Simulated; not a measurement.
Input

```yaml
crystal:
  lattice:
    - [-2.0239797009, 2.0239797009, 2.0239797009]
    - [2.0239797009, -2.0239797009, 2.0239797009]
    - [2.0239797009, 2.0239797009, -2.0239797009]
  atoms:
    - { symbol: La, position: [0.0, 0.0, 0.0] }
hamiltonian:
  xc: lda
  pseudopotentials:
    kind: paw
    paw:
      La: "pseudopotentials/La.paw"
basis:
  ecutwfc: 420
  fft_grid_basis: typed
kpoints:
  mp_grid: { grid: [18, 18, 18], shift: [0, 0, 0] }
magnetization:
  spin_polarized: false
scf:
  occupations: { method: fermi_dirac, width: 0.1 }
output:
  write_density: true
  write_potential: true
  elf: true
  volumetric_format: npy
```

Terminal output

```
Warning: the record states the generating functional pbe (its physics header spells it `PBE`), which answers neither for hamiltonian.xc's functional nor for the lda family's — results may be inconsistent (PPs are generated against a specific XC)
Engine: dft, x86_64-unknown-linux-gnu
Pseudopotentials: kind: paw
Pseudopotential: La, paw, valence charge 11, recommended cutoff 420 eV (normal) 
Functional definition: SPW92
  exchange = slater_x
  correlation = pw_c
Crystal: 1 atoms, lattice volume = 33.165 Å³
Basis set: ecut = 420 eV, 627 PW (Γ)
Bands: 10, of which v1, the nominal top of the filled ones, is band 6 counted from 1 (5 counted from 0)
Symmetry: 48 space group operations
Space group: Im-3m (ITA 229), of the structure as read, at distance tolerance 3.2e-5 Å
k-points: 195 of 5832
Non-local potential: La, projectors of the file, l = 0: 3, l = 1: 2, l = 2: 2, l = 3: 3
PAW form: soft (Blöchl's): semilocal exchange-correlation on the pseudo side does not see the compensation charge
PAW frozen core: La, regenerated for the run's functional, and the local potential with it (the file was generated under x = pbe(κ = 0.804, μ = 0.2195149727645171), c = pbe(β = 0.06672455060314922))
PAW one-centre angular grid: La, 590 points (default); XC on 64 Gauss nodes
Initial density: superposition of atomic densities (neutral atoms: chi_scale 0, normalization atom), corrected by the library's trained network
Initial wavefunctions: pseudopotential atomic-orbital guess
Functional: x = slater, c = lda
SCF iter   1: F=—  HF=-6076.045358 eV  |F-HF|=—  |Δ(HF+E_count)|=         —  Δρ=3.95e-3  dr2=2.58e-3  ethr=1.77e-3  ⟨swp⟩=4.7  Hψ=9377  notcnv=0
SCF iter   2: F=—  HF=-6076.044972 eV  |F-HF|=—  |Δ(HF+E_count)|=   3.86e-4  Δρ=2.03e-3  dr2=6.64e-4  ethr=2.35e-5  ⟨swp⟩=2.0  Hψ=5458  notcnv=0
SCF iter   3: F=—  HF=-6076.045119 eV  |F-HF|=—  |Δ(HF+E_count)|=   1.47e-4  Δρ=3.65e-4  dr2=2.71e-5  ethr=6.04e-6  ⟨swp⟩=3.0  Hψ=3551  notcnv=0
SCF iter   4: F=—  HF=-6076.045136 eV  |F-HF|=—  |Δ(HF+E_count)|=   1.71e-5  Δρ=6.52e-5  dr2=1.53e-6  ethr=2.46e-7  ⟨swp⟩=2.0  Hψ=3043  notcnv=0
SCF iter   5: F=—  HF=-6076.045136 eV  |F-HF|=—  |Δ(HF+E_count)|=   9.81e-8  Δρ=1.98e-5  dr2=1.16e-7  ethr=1.39e-8  ⟨swp⟩=2.0  Hψ=2666  notcnv=0
SCF iter   6: F=-6076.045136 eV  HF=-6076.045136 eV  |F-HF|=8.87e-10  |Δ(HF+E_count)|=   3.20e-8  Δρ=2.05e-6  dr2=1.72e-9  ethr=9.09e-10  ⟨swp⟩=3.1  Hψ=6613  notcnv=0
SCF 1 converged in 6 iterations: F = -6076.045136 eV  dr2 = 1.72e-9
SCF converged after 6 iterations
Free energy (F): -6076.045136 eV
Harris-Foulkes:  -6076.045136 eV  (|F-HF|=8.87e-10)
Internal energy: -6075.963394 eV  (E = F + TS)
E sigma→0 (E₀):  -6076.004265 eV
Entropy (-TS):   -0.081742 eV (-81.742 meV/atom)
Fermi energy:    12.246943 eV
--- Per-component energies (eV) ---
  E_band       = -30.025322
  E_kinetic    = 195.255204
  E_local      = -299.520086  (includes V_loc(G=0)·N_el)
  E_nonlocal   = 98.564320
  E_hartree    = 95.232975
  E_xc         = -139.189516
  E_vxc        = -148.517971  (∫ρ·V_xc dr)
  E_paw        = -5243.414104  (= ΣΔE_a)
  E_vpaw       = -66.272028  (= ΣTr[D̂ρ^β])
  E_aug_tail   = -0.000000  (compensation charges beyond the density's cutoff)
  E_ewald      = -783.214902
  E_core_change = 0.322716  (= ΣΔE_core)
  E_smearing   = -0.081742  (= −TS)
  E_closure    = 0.000000  (closes the sum)
  Σ components = -6076.045136   (vs F -6076.045136, Δ=0.00e0)
--- Band table (eV; the first three rows and the last of 195) ---
  k-point 0: bands = ["-20.5093", "-3.1233", "-3.1233", "-3.1233", "9.1595", "13.7603", "13.7603", "13.7603", "13.8441", "13.8441"]
  k-point 1: bands = ["-20.5000", "-3.1915", "-3.1427", "-3.1243", "9.2775", "13.5410", "13.5498", "13.7563", "13.8802", "14.0120"]
  k-point 2: bands = ["-20.4731", "-3.3825", "-3.1977", "-3.1273", "9.6049", "13.2576", "13.2726", "13.7464", "13.9611", "14.1667"]
  k-point 194: bands = ["-19.9648", "-4.3998", "-4.3998", "-4.3998", "10.0590", "10.0590", "13.9378", "14.1741", "14.1741", "14.1741"]
```

Cost: the run behind this needed 2.4 s (wall time) on 2 threads of Intel Xeon Platinum 8259CL (Skylake/Cascade Lake). The host was shared with other jobs. The program was a development build.
